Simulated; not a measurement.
An input:

```yaml
crystal:
  lattice:
    - [14.0, 0.0, 0.0]
    - [0.0, 14.4, 0.0]
    - [0.0, 0.0, 14.8]
  atoms:
    - { symbol: Co, position: [0.5, 0.5, 0.5], spin: 3.0 }
  symmetry: { detect: false, time_reversal: true }
hamiltonian:
  xc: blyp
  pseudopotentials:
    kind: paw
    paw:
      Co: "pseudopotentials/Co.paw"
basis:
  ecutwfc: 420
  fft_grid_basis: typed
kpoints:
  mp_grid: { grid: [1, 1, 1], shift: [0, 0, 0] }
magnetization:
  spin_polarized: true
scf:
  occupations: { method: fermi_dirac, width: 0.01 }
```

and its output:

```
Engine: dft, aarch64-unknown-linux-gnu
Pseudopotentials: kind: paw
Pseudopotential: Co, paw, valence charge 17, recommended cutoff 420 eV (normal) 
Functional definition: BLYP
  parameter beta = 0.0042
  parameter a = 0.04918
  parameter b = 0.132
  parameter c = 0.2533
  parameter d = 0.349
  exchange = b88_x(beta = beta)
  correlation = lyp_c(a = a, b = b, c = c, d = d)
Crystal: 1 atoms, lattice volume = 2983.680 Å³
Basis set: ecut = 420 eV, 58327 PW (Γ), exchange–correlation on 192×200×200 points (8 copies of the dense FFT grid, shifted against one another)
Bands: 14, of which v1, the nominal top of the filled ones, is band 9 counted from 1 (8 counted from 0)
Symmetry: 1 space group operations
k-points: 1
Non-local potential: Co, projectors of the file, l = 0: 3, l = 1: 2, l = 2: 3, l = 3: 1
PAW form: soft (Blöchl's): semilocal exchange-correlation on the pseudo side does not see the compensation charge
PAW frozen core: Co, regenerated for the run's functional, and the local potential with it (the file was generated under x = pbe(κ = 0.804, μ = 0.2195149727645171), c = pbe(β = 0.06672455060314922))
PAW one-centre angular grid: Co, 590 points (default); XC on 64 Gauss nodes
Initial density: superposition of atomic densities (neutral atoms: chi_scale 0, normalization atom)
Starting moments: Σ|m| = 3 μB on 1 of 1 site
Initial wavefunctions: pseudopotential atomic-orbital guess
Functional: x = b88, c = lyp
SCF iter   1: F=—  HF=-5129.129318 eV  |F-HF|=—  |Δ(HF+E_count)|=         —  Δρ=7.29e-3 (↑1.73e-3 ↓7.29e-3)  dr2=1.86e0  dr2_m=2.17e-1  M=3.000 μB ∫|m|=3.014 μB  β_m=0.30  ethr=3.10e-3  ⟨swp⟩=9.5  Hψ=240  notcnv=0
Mixer restart at iter 1: flushing history
SCF iter   2: F=—  HF=-5129.511440 eV  |F-HF|=—  |Δ(HF+E_count)|=   3.82e-1  Δρ=2.11e-3 (↑2.11e-3 ↓9.68e-4)  dr2=8.71e-2  dr2_m=1.42e-2  M=3.000 μB ∫|m|=3.017 μB  β_m=0.28  ethr=3.10e-3  ⟨swp⟩=3.0  Hψ=89  notcnv=0
SCF iter   3: F=—  HF=-5129.429256 eV  |F-HF|=—  |Δ(HF+E_count)|=   8.22e-2  Δρ=1.70e-3 (↑8.70e-4 ↓1.70e-3)  dr2=5.39e-2  dr2_m=4.17e-2  M=3.000 μB ∫|m|=3.015 μB  β_m=0.50  ethr=5.13e-4  ⟨swp⟩=2.5  Hψ=57  notcnv=0
SCF iter   4: F=—  HF=-5129.656287 eV  |F-HF|=—  |Δ(HF+E_count)|=         —  Δρ=6.06e-3 (↑7.05e-4 ↓6.06e-3)  dr2=1.61e-1  dr2_m=2.59e-1  M=3.000 μB ∫|m|=3.041 μB  β_m=0.64  ethr=3.17e-4  ⟨swp⟩=3.5  Hψ=57  notcnv=0
...
Mixer restart at iter 42: flushing history
iteration 42: the SCF's residuals had fallen too slowly under its mixing. It goes on by minimising its free energy, and can end on another state than longer mixing would; under `scf.algorithm: density_mixing` no SCF does so, but by `scf.convergence.dm_fallback`
SCF iter  43: F=—  HF=-5130.158584 eV  |F-HF|=—  |Δ(HF+E_count)|=   2.66e-2  Δρ=2.53e-4 (↑2.53e-4 ↓6.95e-5)  dr2=1.70e-3  dr2_m=5.01e-4  M=3.000 μB ∫|m|=3.049 μB  ethr=2.73e-7  ⟨swp⟩=5.5  Hψ=314  notcnv=0
SCF iter  44: F=—  HF=-5130.159429 eV  |F-HF|=—  |Δ(HF+E_count)|=   8.44e-4  Δρ=3.81e-5 (↑3.81e-5 ↓2.41e-5)  dr2=3.26e-5  dr2_m=1.41e-5  M=3.000 μB ∫|m|=3.052 μB  ethr=2.73e-7  ⟨swp⟩=5.0  Hψ=166  notcnv=0
SCF iter  45: F=—  HF=-5130.159472 eV  |F-HF|=—  |Δ(HF+E_count)|=   4.30e-5  Δρ=2.18e-5 (↑6.60e-6 ↓2.18e-5)  dr2=6.02e-6  dr2_m=4.34e-6  M=3.000 μB ∫|m|=3.053 μB  ethr=1.92e-7  ⟨swp⟩=4.5  Hψ=157  notcnv=0
SCF iter  46: F=—  HF=-5130.159472 eV  |F-HF|=—  |Δ(HF+E_count)|=   3.76e-7  Δρ=3.44e-6 (↑3.03e-6 ↓3.44e-6)  dr2=4.32e-7  dr2_m=7.23e-8  M=3.000 μB ∫|m|=3.053 μB  ethr=3.54e-8  ⟨swp⟩=2.0  Hψ=81  notcnv=0
SCF iter  47: F=-5130.159472 eV  HF=-5130.159472 eV  |F-HF|=1.74e-8  |Δ(HF+E_count)|=   2.25e-7  Δρ=7.05e-7 (↑5.24e-7 ↓7.05e-7)  dr2=3.26e-8  dr2_m=2.61e-9  M=3.000 μB ∫|m|=3.053 μB  ethr=5.88e-10  ⟨swp⟩=1.0  Hψ=73  notcnv=0
iter 48 did not close the SCF: its close was put off for the exchange–correlation potential of the local minority spin (scf_convergence_deferred on its scf_iter line)
SCF iter  48: F=-5130.159472 eV  HF=-5130.159472 eV  |F-HF|=1.80e-8  |Δ(HF+E_count)|=  8.09e-11  Δρ=7.09e-7 (↑5.33e-7 ↓7.09e-7)  dr2=3.34e-8  dr2_m=2.62e-9  M=3.000 μB ∫|m|=3.053 μB  ethr=1.92e-10  ⟨swp⟩=1.0  Hψ=84  notcnv=0
SCF iter  49: F=-5130.159472 eV  HF=-5130.159472 eV  |F-HF|=2.42e-10  |Δ(HF+E_count)|=   7.61e-9  Δρ=3.61e-7 (↑1.85e-7 ↓3.61e-7)  dr2=2.22e-9  dr2_m=1.06e-9  M=3.000 μB ∫|m|=3.053 μB  ethr=1.92e-10  ⟨swp⟩=1.0  Hψ=73  notcnv=0
SCF 1 converged in 49 iterations: F = -5130.159472 eV  dr2 = 2.22e-9
iteration 49: the least curvature of the free energy that was read at this close is 0.001 (0.041 in the run's own bands): near zero (its residual is 0.003), and the free energy falls along no way that was tried (none was if the reading's last walks met no value under 0.05)
at 5 of the mixer's solves, the last at iteration 37, it left a direction of its history that read negative out of its fit and stepped the other way along it
SCF converged after 49 iterations
Stability not told: the SCF's own minimisation came to no verdict on its close, and a probe of this close did not settle it; the lowest value that the minimisation read is 1.7e-2 (residual 5.3e-4): no lower mode is shown, and none is ruled out
Magnetization: 3.0000 μB (10.0000 up, 7.0000 down)
Absolute magnetization: 3.0530 μB (∫|ρ↑−ρ↓|, with the PAW one-centre terms)
Spin contamination: 0.0054 ħ² per cell (⟨S²⟩ above its minimum at these occupations)
Per-site moments (μB) at R_I (Å): [(3.0000035108435488, 5.775)]
Free energy (F): -5130.159472 eV
Harris-Foulkes:  -5130.159472 eV  (|F-HF|=2.42e-10)
Internal energy: -5130.159420 eV  (E = F + TS)
E sigma→0 (E₀):  -5130.159446 eV
Entropy (-TS):   -0.000053 eV (-0.053 meV/atom)
Fermi energy:    -4.198737 eV
--- Per-component energies (eV) ---
  E_band       = -619.566729
  E_kinetic    = 446.729230
  E_local      = -7058.836942  (includes V_loc(G=0)·N_el)
  E_nonlocal   = 465.600409
  E_hartree    = 3112.103645
  E_xc         = -151.492209
  E_vxc        = -193.971885  (∫ρ·V_xc dr)
  E_paw        = -1534.507492  (= ΣΔE_a)
  E_vpaw       = -503.292675  (= ΣTr[D̂ρ^β])
  E_aug_tail   = 0.000064  (compensation charges beyond the density's cutoff)
  E_ewald      = -409.763215
  E_core_change = 0.007090  (= ΣΔE_core)
  E_smearing   = -0.000053  (= −TS)
  E_closure    = -0.000000  (closes the sum)
  Σ components = -5130.159472   (vs F -5130.159472, Δ=0.00e0)
--- Band table (eV) ---
  k-point 0 ↑: bands = ["-99.9344", "-63.4380", "-63.2759", "-63.2758", "-6.8310", "-6.8309", "-6.2802", "-5.8911", "-5.8911", "-4.9106", "-1.0405", "-1.0385", "-0.8212", "-0.0642"]
  k-point 0 ↓: bands = ["-97.2711", "-60.7525", "-60.7524", "-60.6770", "-4.6374", "-4.6372", "-4.2803", "-4.1172", "-3.3964", "-3.3962", "-0.7146", "-0.5890", "-0.5842", "-0.0286"]
```

Launched by

```sh
dft run input.yaml --threads 4 --pin off --max-ram 8192MiB --backend cpu --events-out ev --progress --plain --runs-dir out
```

On 4 threads of Arm Neoverse V1 (shared host) this took about 130 s of wall time and 520 s of CPU time, with 1.7 GiB at the peak.
